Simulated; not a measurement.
All numbers below come from DFT PBE, scalar-relativistic, plane waves, PAW. All cells share a 420 eV cutoff and Γ-centred k meshes spaced at most about 0.3 Å⁻¹ (about 0.25 or finer for metals, 2π included). No spin polarisation in the final relaxations.

Temperature and zero-point effects are left out. All come from trial cells, and lower structures may exist.

**Question.** These unrelaxed guesses for MgCd3O are each relaxed within their symmetry. Order them by the energy at which they end, lowest first.
A.

```
Mg Cd O
1.0
     4.48772    0.00000    0.00000
     0.00000    4.48772    0.00000
     0.00000    0.00000    5.06196
Mg Cd O
1 3 1
Direct
  0.50000 0.50000 0.58045
  0.50000 0.00000 0.04268
  0.00000 0.50000 0.04268
  0.50000 0.50000 0.12637
  0.00000 0.00000 0.97456
```

B.

```
Mg Cd O
1.0
     6.24957    0.00000    0.00000
    -3.12478    5.41228    0.00000
     0.00000    0.00000    5.34844
Mg Cd O
2 6 2
Direct
  0.00000 0.00000 0.50000
  0.00000 0.00000 0.00000
  0.84360 0.68721 0.75000
  0.15640 0.84360 0.25000
  0.68721 0.84360 0.25000
  0.31279 0.15640 0.75000
  0.15640 0.31279 0.25000
  0.84360 0.15640 0.75000
  0.66667 0.33333 0.25000
  0.33333 0.66667 0.75000
```

C.

```
Mg Cd O
1.0
     4.19250    0.00000    0.00000
     0.00000    4.19250    0.00000
     0.00000    0.00000    5.30500
Mg Cd O
1 3 1
Direct
  0.00000 0.00000 0.00000
  0.50000 0.50000 0.10590
  0.00000 0.50000 0.50000
  0.50000 0.00000 0.50000
  0.50000 0.50000 0.66200
```

D.

```
Mg Cd O
1.0
     4.41261    0.00000    0.00000
     0.00000    4.41261    0.00000
     0.00000    0.00000    4.41261
Mg Cd O
1 3 1
Direct
  0.50000 0.50000 0.50000
  0.50000 0.00000 0.00000
  0.00000 0.50000 0.00000
  0.00000 0.00000 0.50000
  0.00000 0.00000 0.00000
```

**Answer.** C (ends in P4mm, 0 meV/atom), D (ends in Pm-3m, antiperovskite type, 83 meV/atom), A (ends in P4mm, 160 meV/atom), B (ends in P6_3/mmc, 0.45 eV/atom).

Cells relaxed within their symmetry can be saddle points. Some types were kept out of the candidates beforehand, so the set may lack a known form.

Timing: 4 of the runs behind this (PBE cell relaxation; inputs of 5 to 10 atoms) took 51 s to 7 min of wall time each, on one thread of Intel Xeon at 2.5 GHz (Skylake/Cascade Lake). Launch command: `dft run input.yaml --threads 1 --pin off --max-ram 2560MiB --backend cpu --events-out ev --progress --plain --runs-dir out`. The hosts were shared, and the program was a development build.
